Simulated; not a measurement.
## FrBr (zincblende structure)

Level of theory: DFT, PBE, scalar-relativistic, no spin polarisation; plane waves to 600 eV with PAW datasets, Γ-centred 6×6×6 mesh, 0.05 eV Gaussian smearing; PAW files: the program's generated set soft_2.

```
CELL_PARAMETERS angstrom
0.00000 4.17828 4.17828
4.17828 0.00000 4.17828
4.17828 4.17828 0.00000
ATOMIC_POSITIONS crystal
Fr 0.00000 0.00000 0.00000
Br 0.25000 0.25000 0.25000
```

The cell came from substitution into a structure type; whether the compound takes it is for experiment to say.

The geometry was relaxed with PBE and stays fixed; the gap of the first row includes a band path, the others are on their meshes. A negative pressure means that the level wants a smaller cell.

```json
{"level": "PBE", "k-mesh": "6×6×6", "gap (eV)": "3.63", "P (GPa)": "0.0", "rough cost (core-min)": "–"}
```

**Question.** One more run on this cell gave a gap of 3.42 eV, a pressure of -0.9 GPa. Which level was it?
A. LDA (6×6×6)
B. PBE with spin–orbit coupling (6×6×6)
C. PBEsol (6×6×6)
D. r²SCAN (6×6×6)

**Answer.** A.

**Question.** One more run on this cell gave a gap of 3.69 eV, a pressure of -0.4 GPa. Which level was it?
A. r²SCAN (6×6×6)
B. PBE with spin–orbit coupling (6×6×6)
C. PBEsol (6×6×6)
D. LDA (6×6×6)

**Answer.** C.

The levels offered and not asked for:
```
                       level  k-mesh  gap (eV)  P (GPa)  rough cost (core-min)
                      r²SCAN   6×6×6      4.21     -0.1                    0.5
PBE with spin–orbit coupling   6×6×6      3.50      0.0                    1.4
```

**Reading the ladder.**

To first order a pressure P at this geometry moves the equilibrium volume by ΔV/V ≈ P/B0, with B0 = 6.6 GPa from PBE's equation of state: PBE with spin–orbit coupling −0.03/6.6 = −0.4 %, about 72.6 Å³/atom; r²SCAN −0.06/6.6 = −0.9 %, about 72.3 Å³/atom; PBEsol −0.44/6.6 = −6.6 %, about 68.1 Å³/atom (from 72.94). These are estimates, not relaxations, and those over 6 % overshoot where the cell shrinks, since it stiffens.

The pressures rise from LDA over PBEsol to PBE. The gradient terms favour an uneven density and so weaken the binding; PBEsol's are smaller than PBE's, and LDA has none.

Spin–orbit coupling narrows the gap on the mesh by 0.13 eV: it mixes and splits the levels near the band edges, and the outer parts move into the gap.

Semilocal functionals underestimate band gaps, commonly by a third or more.

Pressures are a third of the stress tensor's trace; costs are rough, on shared cores.
